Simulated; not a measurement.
Level of theory: DFT PBE, scalar-relativistic, plane waves, PAW. All cells share a 420 eV cutoff and Γ-centred k meshes spaced about 0.3 Å⁻¹ or finer (0.25 for metals, 2π included). No spin polarisation.

Relaxed forms of Mg₃S₂:

Cell 1.

```
Mg S
1.0
    -1.81090    1.81090    7.61478
     1.81090   -1.81090    7.61478
     1.81090    1.81090   -7.61478
Mg S
3 2
Direct
  0.00000 0.00000 0.00000
  0.34612 0.34612 0.00000
  0.65389 0.65389 0.00000
  0.16691 0.16691 0.00000
  0.83309 0.83309 0.00000
```

Cell 2.

```
Mg S
1.0
     6.05840    0.00000    0.00000
    -3.02920    5.24673    0.00000
     0.00000    0.00000    6.99361
Mg S
6 4
Direct
  0.72266 0.64310 0.25000
  0.64310 0.92043 0.75000
  0.92043 0.27734 0.25000
  0.07957 0.72266 0.75000
  0.27734 0.35690 0.75000
  0.35690 0.07957 0.25000
  0.66667 0.33333 0.75000
  0.33333 0.66667 0.25000
  0.00000 0.00000 0.50000
  0.00000 0.00000 0.00000
```

Cell 3.

```
Mg S
1.0
     3.64943    0.00000    0.00000
    -1.82471    3.16050    0.00000
     0.00000    0.00000   17.31174
Mg S
6 4
Cartesian
  0.0000 2.1070 3.0568
  1.8247 1.0535 11.7127
  0.0000 0.0000 14.2553
  0.0000 0.0000 5.5994
  1.8247 1.0535 17.3019
  0.0000 2.1070 8.6460
  0.0000 0.0000 1.5290
  0.0000 0.0000 10.1849
  1.8247 1.0535 7.1362
  0.0000 2.1070 15.7920
```

Their energies and Kohn–Sham gaps, in order of energy:

| row | ΔE (meV/atom) | gap on mesh (eV) |
| --- | --- | --- |
| a | 0 | none |
| b | 88 | 0.43 |
| c | 172 | 1.24 |

Task: Which row belongs to which cell?

Result: Row a is cell 3, row b is cell 1, row c is cell 2. Counting S atoms around Mg (those within 1.25 times the shortest such distance or 1.15 times the sum of covalent radii, 1.27 where that leaves under three; a slash parts the counts of unlike sites): cell 1 (I4/mmm, 20.0 Å³/atom) has Mg 2/5; cell 2 (P6_3/m, 22.2 Å³/atom) has Mg 3; cell 3 (P6_3mc, 20.0 Å³/atom) has Mg 3/6.

Gaps are read on each cell's k mesh and can be smaller between its points; Kohn–Sham gaps at this level usually fall short of measured ones, and a small gap can close altogether. The zero gap of P6_3mc may come from the functional, which often closes small gaps, or the cell may be a true semimetal. With atoms moved at random, cell 1 and cell 3 came back. Cell 2 had no clear such test and can be a saddle point.

Wall time of the runs, where recorded: PBE cell relaxation (3 runs, 5 to 10 atoms), 13 s to 3.7 min each on one thread; PBE phonon run, 27 min on 3 threads. They ran on AMD EPYC 9R45 (Zen 5). Launch command of the longest: `dft run input.yaml --threads 3 --pin off --max-ram 7680MiB --backend cpu --events-out ev --progress --plain --runs-dir out`. Each time covers all that its run computed. The hosts were shared, and the program was a development build.
